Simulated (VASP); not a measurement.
Runs of VASP 6.6.1 on Hf. Symmetry: Im-3m, No. 229, cubic system. The conventional cell has a = 3.547 Å, b = 3.547 Å, c = 3.547 Å, α = 90.00°, β = 90.00°, γ = 90.00°. Hf (site symmetry m-3m) is surrounded by 8 Hf at 3.07 Å. This isn't the form of Hf at room conditions, which is hcp.

```csv
task,cell,smearing,k mesh for the DOS,occupations for the DOS,gap on the mesh (eV),pressure (GPa)
single point,z stretched by -1.5 % at fixed volume,fermi-dirac 0.08 eV,-,-,none,-0.2
electric field gradients,as given,fermi-dirac 0.08 eV,-,-,none,(a)
electric field gradients,"volume scaled by 0.98, PAW files",fermi-dirac 0.08 eV,-,-,none,1.7
single point,volume scaled by 0.98,fermi-dirac 0.08 eV,-,-,none,1.7
single point,as given,gaussian 0.05 eV,-,-,none,-0.6
```

Alike in all rows: level PBE; potentials or basis VASP PAW PBE potentials, release 64 (Hf_pv); no spin polarisation; k mesh 16 × 16 × 16; cutoff (eV) 520.

Q: Estimate the missing entries.

A: (a) -0.3.

A k mesh can miss the band edges, and the runs leave out spin-orbit coupling on Hf.

A gap of «none» marks a metal or a gap under the smearing width.

Cost: 5 timed runs behind this took 9.1 to 24 s of wall time each (median 10 s), on one MPI rank of Intel Xeon 6975P-C (Granite Rapids). Launch command: `mpirun -np 1 vasp_std > vasp.out`. The hosts were shared, so the times are rough.
